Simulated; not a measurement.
# GdSn3 (AuCu3 type): zero-pressure volume and bulk modulus with BLYP + D3(BJ)

The task here is to estimate one member of a computed series from the others.

Program: an electronic-structure code. Level of theory: DFT BLYP + D3(BJ) with U = 6 eV on Gd 4f, scalar-relativistic, plane waves, PAW. These are calculated values, not measurements.

2 further runs of the same task are left out: 1 that didn't finish, 1 set aside as unsound or not needed.

## The system as given

Symmetry: Pm-3m, No. 221, cubic system. The conventional cell has a = 4.670 Å, b = 4.670 Å, c = 4.670 Å, α = 90.00°, β = 90.00°, γ = 90.00°. Gd (site symmetry m-3m) has 12 Sn at 3.30 Å as nearest neighbours. Around Sn (site symmetry 4/mmm) lie 4 Gd at 3.30 Å and 8 Sn at 3.30 Å.

As a file:

```xyz
4
Lattice="4.6700 0.0000 0.0000 0.0000 4.6700 0.0000 0.0000 0.0000 4.6700" Properties=species:S:1:pos:R:3 pbc="T T T"
Gd    0.0000    0.0000    0.0000
Sn    0.0000    2.3350    2.3350
Sn    2.3350    2.3350    0.0000
Sn    2.3350    0.0000    2.3350
```

At PBE+U (U_eff = 6 eV on Gd 4f), an earlier run found 3.05 GPa for this cell of 25.462 Å³/atom (6×6×6 mesh), metallic, moments in the atoms' spheres Gd 7.12 μB. The cell is compressed at this level.

Set-up of the first run:

The input, input.yaml:

```yaml
crystal:
  lattice:
    - [4.6700005655, 0.0, 0.0]
    - [0.0, 4.6700005655, 0.0]
    - [0.0, 0.0, 4.6700005655]
  atoms:
    - { symbol: Gd, position: [0.0, 0.0, 0.0], spin: 7.84 }
    - { symbol: Sn, position: [0.0, 0.5, 0.5] }
    - { symbol: Sn, position: [0.5, 0.5, 0.0] }
    - { symbol: Sn, position: [0.5, 0.0, 0.5] }
basis:
  ecutwfc: 420
  ecutrho_ratio: 4
kpoints:
  mp_grid: { grid: [6, 6, 6] }
hamiltonian:
  xc: blyp
  dispersion: d3bj
  hubbard: { sites: [{ species: Gd, l: f, u_eff: 6.0 }] }
scf:
  occupations: { method: gaussian, width: 0.05 }
  lower_state_search: "off"
output:
  forces: true
  stress: true
  eigenvalues: true
  populations: true
  hubbard: { sites: [{ species: Gd, l: f }] }
magnetization:
  spin_polarized: true
checkpoint:
  read: start.run
  write: ck
  compress: false
  write_wavefunctions: false
  write_every: 100000
```

start.run holds the state of a PBE+U run on this cell.

The run is started by

```bash
dft run input.yaml --threads 4 --pin off --max-ram 6144MiB --backend cpu --events-out ev --progress --plain --runs-dir out
```

Among the steps run: At the given cell; Stepping to 25.564 Å³/atom; Stepping to 25.686 Å³/atom; Volume × 0.98 of the new zero; Volume × 1.02 of the new zero; Volume × 0.96 of the new zero; Volume × 1.04 of the new zero.

One table of the session follows, with a row left open; its other results are not shown here.

It belongs to the step «Energy and pressure against volume». 

```
volume (Å³/atom)  energy (meV/atom)  pressure (GPa)
          24.658               8.14            2.67
          25.172                  ?               ?
          25.686               0.00            0.00
          26.199               1.89           -1.13
          26.713               7.14           -2.11
```

Estimate the missing values for volume (Å³/atom) = 25.172.

Worked estimate for «energy (meV/atom)». A straight line through the neighbours (24.658, 8.14) and (25.686, 0.00) gives 8.14 + (0.00 − 8.14) × (25.172 − 24.658) / (25.686 − 24.658) = 4.07; a parabola fitted to 3 rows on both sides gives 2.08.

As computed: energy (meV/atom): 1.93; pressure (GPa): 1.27. In «energy (meV/atom)» the line misses by +2.14 and the parabola by +0.15.

Caveats from the session: Warnings in the runs' records: filled band counts differ across k points.

Timing: 8 of the runs behind this (inputs of 4 atoms) took 3.3 to 4.8 s of wall time each (median 4.7 s), on 4 threads of Intel Xeon Platinum 8259CL (Skylake/Cascade Lake). Of these: PBE+U single point, 3.3 s. The hosts were shared, so the times are rough. The program was a development build.
